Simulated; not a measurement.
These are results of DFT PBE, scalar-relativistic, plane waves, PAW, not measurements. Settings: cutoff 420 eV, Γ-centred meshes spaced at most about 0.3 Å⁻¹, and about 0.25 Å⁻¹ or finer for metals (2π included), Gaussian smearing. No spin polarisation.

Temperature and zero-point effects are left out.

**Question.** Order these relaxed structures of Hf3Si2N by energy, lowest first, with the energy over the lowest of them.
A.

```xyz
6
Lattice="4.5165 0.0000 0.0000 -2.2583 3.9114 0.0000 0.0000 0.0000 5.5160" Properties=species:S:1:pos:R:3 pbc="T T T"
Hf    2.2583    1.3038    2.7580
Hf    0.0000    0.0000    0.0000
Hf    0.0000    0.0000    2.7580
Si    0.0000    2.6076    1.4330
Si    0.0000    2.6076    4.0829
N     2.2583    1.3038    0.0000
```

B.

```xyz
6
Lattice="2.9896 1.7260 3.1313 -2.9896 1.7260 3.1313 0.0000 -3.4521 3.1313" Properties=species:S:1:pos:R:3 pbc="T T T"
Hf   -1.4948    0.8630    1.5656
Hf    1.4948    0.8630    1.5656
Hf    0.0000   -1.7260    1.5656
Si    0.0000    0.0000    5.8045
Si    0.0000    0.0000    3.5894
N     0.0000    0.0000    0.0000
```

**Answer.** B (0 meV/atom), A (855 meV/atom). Forms: B R-3m; A P-6m2. Counting Hf or Si atoms around N (for each partner element, those within 1.25 times its shortest distance or 1.15 times the sum of covalent radii, where it is the nearest in units of that sum or under 1.3): B has N 6; A has N 5. B holds Si–Si pairs (shortest 2.22 Å); in A the shortest Si–Si distance is 2.65 Å, near bonding range too. Both come from invented guesses.

Spin–orbit coupling, which can matter for Hf, is left out. Cells relaxed within their symmetry can be saddle points. Some candidate types were left out of the draw beforehand, so a known form may be missing.
